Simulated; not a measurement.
A run on MgSe in the rocksalt structure left the output below. The cell was relaxed with r2SCAN and then strained (uniaxial +3.05 % along z, other directions held), with the atoms relaxed again with r2SCAN; k points keep the names of the unstrained zone.

The cell given to it:
```
Mg Se
1.0
     0.00000    2.73627    2.81973
     2.73627    0.00000    2.81973
     2.73627    2.73627    0.00000
Mg Se
1 1
Direct
  0.00000 0.00000 0.00000
  0.50000 0.50000 0.50000
```

Output, abridged:
```
scf.n_extra_bands = 4 over 13 filled bands (N_el = 26.0): the run solves 17 bands
Pseudopotential: Mg, paw, valence charge 10, recommended cutoff 420 eV (normal)
Pseudopotential: Se, paw, valence charge 16, recommended cutoff 420 eV (normal)
Functional definition: PBE
Crystal: 2 atoms, lattice volume = 42.224 Å³
Basis set: ecut = 420 eV, 853 PW (Γ)
Symmetry: 16 space group operations
Space group: I4/mmm (ITA 139)
k-points: 59 of 512
preconditioner: auto → none  [insulator: Δε(μ)=1.605 eV  σ=0.020 eV  ℏωp=16.2 eV]
NSCF: frozen V_eff on 7 k-points
SCF converged after 6 iterations
Free energy (F): -7395.356658 eV
Fermi energy:    8.131442 eV
--- Forces (eV/Å), atoms counted from 1 ---
  atom   1  Mg      0.00000      0.00000      0.00000
  atom   2  Se      0.00000      0.00000      0.00000
--- Stress (GPa, compression-positive) ---
        0.209133       0.000000       0.000000
        0.000000       0.209133       0.000000
        0.000000       0.000000      -1.966093
  P = ⅓ Tr σ = -0.5159 GPa (-5.159 kbar)
--- Band table (eV; the first three rows and the last of 59) ---
  k-point 0: bands = […, -34.9287, -34.9287, -5.4893, 7.1843, 7.1843, 7.3253, 9.5701, 14.4881, 14.7671, 14.7671]
  k-point 1: bands = […, -34.9290, -34.9287, -5.3657, 6.0391, 7.1082, 7.1740, 10.5480, 14.3173, 14.7469, 14.9917]
  k-point 2: bands = […, -34.9297, -34.9287, -5.0364, 4.3299, 6.9358, 6.9417, 11.2199, 14.0716, 14.4386, 14.8078]
  k-point 58: bands = […, -34.9297, -34.9297, -4.2398, 3.1910, 5.6347, 5.6347, 9.0835, 11.3861, 18.3723, 19.1740]
```

Levels at the listed points, from bands.tsv (eV from the Fermi energy, bands near the gap, counted from 0):
```tsv
# k_distance	band_8	band_9	band_10	band_11	band_12	band_13	band_14	band_15	band_16
# fermi_ev = 8.131442
# [0, 0, 0] at k_distance = 0.000000
# [0.5, 0, 0.5] at k_distance = 1.148130
# [0.625, 0.25, 0.625] at k_distance = 1.548093
# [0.375, 0.375, 0.75] at k_distance = 2.247751
# [0.5, 0.5, 0.5] at k_distance = 2.937031
# [0.5, 0.25, 0.75] at k_distance = 3.736957
# [0, 0.5, 0.5] at k_distance = 5.020606
# levels_relative_to = fermi_ev
0.000	-43.060	-13.621	-0.947	-0.947	-0.806	1.439	6.357	6.636	6.636
1.148	-43.061	-12.275	-4.927	-2.753	-2.488	0.820	3.156	10.447	10.541
1.548	-43.061	-12.292	-4.465	-4.055	-2.280	2.053	5.270	7.837	8.756
2.248	-43.061	-12.344	-4.457	-4.093	-2.165	2.231	5.475	7.895	8.601
2.937	-43.060	-12.593	-5.619	-1.481	-1.392	2.876	5.043	5.316	7.428
3.737	-43.061	-12.288	-4.005	-3.996	-3.393	3.591	6.058	6.626	6.764
5.021	-43.061	-12.275	-4.927	-2.753	-2.488	0.820	3.156	10.447	10.541
```
In order the rows are Γ, X, U, K, L, W, X.

Q: Reconstruct the input.

A:
```yaml
crystal:
  # lattice and atoms as above
kpoints:
  mp_grid: { grid: [8, 8, 8] }
  band_path:
    path:
      - [0.0, 0.0, 0.0]
      - [0.5, 0.0, 0.5]
      - [0.625, 0.25, 0.625]
      - [0.375, 0.375, 0.75]
      - [0.5, 0.5, 0.5]
      - [0.5, 0.25, 0.75]
      - [0.0, 0.5, 0.5]
    npoints: 1
hamiltonian:
  xc: pbe
scf:
  occupations: { method: fermi_dirac, width: 0.02 }
  n_extra_bands: 4
output:
  forces: true
  stress: true
  eigenvalues: true
```
A single point prints forces and stress when the output block asks for them. This is the file that was run; thresholds and some counts can't be read off the log exactly.

Command: `dft run input.yaml --threads 4 --pin off --max-ram 3686MiB --backend cpu --events-out ev --progress --plain --runs-dir out`. Wall time 1.8 s on 4 threads of Arm Neoverse N1, with other jobs on the host; peak host memory 0.35 GiB.

No spin polarisation and no zero-point or thermal motion.

Spin-orbit coupling is left out.
